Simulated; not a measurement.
## Which functional gives which lattice for La3Tl?

Starting cell:

```cif
data_structure
_symmetry_space_group_name_H-M 'P 1'
_symmetry_Int_Tables_number 1
_cell_length_a 5.0600
_cell_length_b 5.0600
_cell_length_c 5.0600
_cell_angle_alpha 90.000
_cell_angle_beta 90.000
_cell_angle_gamma 90.000
_cell_volume 129.55
loop_
_atom_site_label
_atom_site_type_symbol
_atom_site_fract_x
_atom_site_fract_y
_atom_site_fract_z
_atom_site_occupancy
La1 La 0.00000 0.50000 0.50000 1
La2 La 0.50000 0.50000 0.00000 1
La3 La 0.50000 0.00000 0.50000 1
Tl1 Tl 0.00000 0.00000 0.00000 1
```

Plane waves and PAW, scalar-relativistic (no spin–orbit coupling), 6×6×6 k-mesh. No spin polarisation. In the setting of the table the starting cell (space group Pm-3m) has 5.060 × 5.060 × 5.060 Å. Each functional was followed to zero pressure by scaling the cell, shape and atoms held, then fitted over four more volumes within ±4 % of it.

(1) Order the functionals by equilibrium volume, smallest first.
A. rPW86-PBE + rVV10
B. BLYP
C. r2SCAN + D4
D. RPBE
E. PBEsol

(2) What are the cells and stiffnesses?

Answers

(1) E (30.62 Å³/atom), C (32.18 Å³/atom), A (33.21 Å³/atom), D (34.13 Å³/atom), B (35.20 Å³/atom).

(2) 
```csv
functional,V0 (Å³/atom),cell,B0 (GPa),B′ from the pressures,gap on the mesh,cutoff (eV)
RPBE,34.13,5.150 × 5.150 × 5.150 Å,33,4.1,zero (metallic on this mesh),420
PBEsol,30.62,4.966 × 4.966 × 4.966 Å,46,4.3,zero (metallic on this mesh),420
BLYP,35.20,5.204 × 5.204 × 5.204 Å,34,4.4,zero (metallic on this mesh),420
rPW86-PBE + rVV10,33.21,5.104 × 5.104 × 5.104 Å,41,4.6,zero (metallic on this mesh),420
r2SCAN + D4,32.18,5.049 × 5.049 × 5.049 Å,42,3.9,zero (metallic on this mesh),500
```

The volumes span 14.9 %, from PBEsol to BLYP. The stiffness doesn't follow the volume steadily: stiffest PBEsol (46 GPa at 30.62 Å³/atom), softest RPBE (33 GPa at 34.13 Å³/atom), yet BLYP is stiffer than RPBE in a larger cell (34 against 33 GPa).

Caveats: the cell was built on a prototype listed for this compound, which may not be its ambient form.

Points behind the fit for PBEsol:

| V (Å³/atom) | E − Emin (meV/atom) | P (GPa) |
| --- | --- | --- |
| 29.387 | 7.70 | 2.07 |
| 30.000 | 1.89 | 0.99 |
| 30.612 | 0.00 | 0.02 |
| 31.224 | 1.65 | -0.85 |
| 31.836 | 6.49 | -1.64 |

Run times: 30 of the runs behind this (inputs of 4 atoms) took 1.6 to 4.8 s of wall time each (median 2.4 s), on 4 threads of Intel Xeon Platinum 8259CL (Skylake/Cascade Lake). Of these: PBEsol single point (6 runs), 1.6 to 2.1 s each; BLYP single point (6 runs), 1.8 to 2.3 s each; RPBE single point (6 runs), 1.9 to 2.6 s each. Launch command: `dft run input.yaml --threads 4 --pin off --max-ram 6144MiB --backend cpu --events-out ev --progress --plain --runs-dir out`. Each time covers all that its run computed. The hosts were shared with other jobs. The program was a development build.
